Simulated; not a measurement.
An input (plane waves, PAW) for ThS in the rocksalt structure that has something wrong with it:

```yaml
crystal:
  lattice:
    - [0.0, 2.8567909651, 2.8567909651]
    - [2.8567909651, 0.0, 2.8567909651]
    - [2.8567909651, 2.8567909651, 0.0]
  atoms:
    - { symbol: Th, position: [0.5, 0.5, 0.5] }
    - { symbol: S, position: [0.0, 0.0, 0.0] }
basis:
  ecutwfc: 420
  ecutrho_ratio: 4
kpoints:
  mp_grid: { grid: [10, 10, 10] }
hamiltonian:
  xc: pbe
scf:
  occupations: { method: fixed }
  max_iter: 60
output:
  forces: true
  stress: true
magnetization:
  noncollinear: true
  spin_orbit: true
```

Launched as:
```sh
dft run input.yaml --threads 4 --pin off --max-ram 8192MiB --backend cpu --events-out ev --progress --plain --runs-dir out
```

Q: What is wrong with it?

A: Fixed occupations whatever the gap. Against the sound input: scf.occupations: {"method": "gaussian", "width": 0.05} → {"method": "fixed"} (the cap on iterations is only a precaution).

What the program printed:

SCF trace (energy estimate counted from the last row):
| iteration | ΔE (eV) | density residual (eV) | M (μB) |
| --- | --- | --- | --- |
| 1 | -0.053 | 2.40e-1 | 0.00e0 |
| 2 | 2.7e-03 | 2.84e-2 | 0.00e0 |
| 3 | 1.6e-03 | 8.87e-3 | 0.00e0 |
| 4 | 2.4e-05 | 2.44e-5 | 0.00e0 |
| 5 | 2.0e-06 | 2.39e-6 | 0.00e0 |
| 6 | 0.000 | 9.62e-9 | 0.00e0 |

```
SCF 1 converged in 6 iterations: F = -14212.621292 eV  dr2 = 9.62e-9
SCF converged after 6 iterations
Magnetization: |M| = 0.0000 μB,  M = (+0.0000, +0.0000, +0.0000) μB
Absolute magnetization: 0.0000 μB (∫|m|)
  site 0: m = (+0.0000, +0.0000, +0.0000) μB, |m| = 0.0000 μB  (R = 1.18 Å)
  site 1: m = (+0.0000, +0.0000, +0.0000) μB, |m| = 0.0000 μB  (R = 1.18 Å)
Free energy (F): -14212.621292 eV
E sigma→0 (E₀):  -14212.621292 eV
Fermi energy:    15.383787 eV
--- Forces (eV/Å), atoms counted from 1 ---
  atom   1  Th     0.00000000     0.00000000     0.00000000
  atom   2  S      0.00000000     0.00000000     0.00000000
--- Stress (GPa, compression-positive) ---
        0.503599       0.000000       0.000000
        0.000000       0.503599       0.000000
        0.000000       0.000000       0.503599
  P = ⅓ Tr σ = 0.5036 GPa (5.036 kbar)
```

The run converged all the same; its warnings (band overlap at count, metallic iterate, unresolved pair at count) point to the fault. Its energy lies 38 meV/atom from the sound one. It ran for 2.7 s on 4 threads of Arm Neoverse V2 (shared host), peak memory 0.56 GiB. The run before the change (PBE with spin–orbit coupling, 420 eV, 10×10×10 mesh) gave:

| run | P (GPa) | gap on the mesh (eV) | cell moment (μB) | largest force component (eV/Å) |
| --- | --- | --- | --- | --- |
| sound | -0.1 | metal | 0.00 (no moment typed) | 0.000 |
| spoiled | 0.5 | metal | 0.00 (no moment typed) | 0.000 |

The start was a prototype's sites filled with these elements; the Crystallography Open Database holds the compound in this structure.
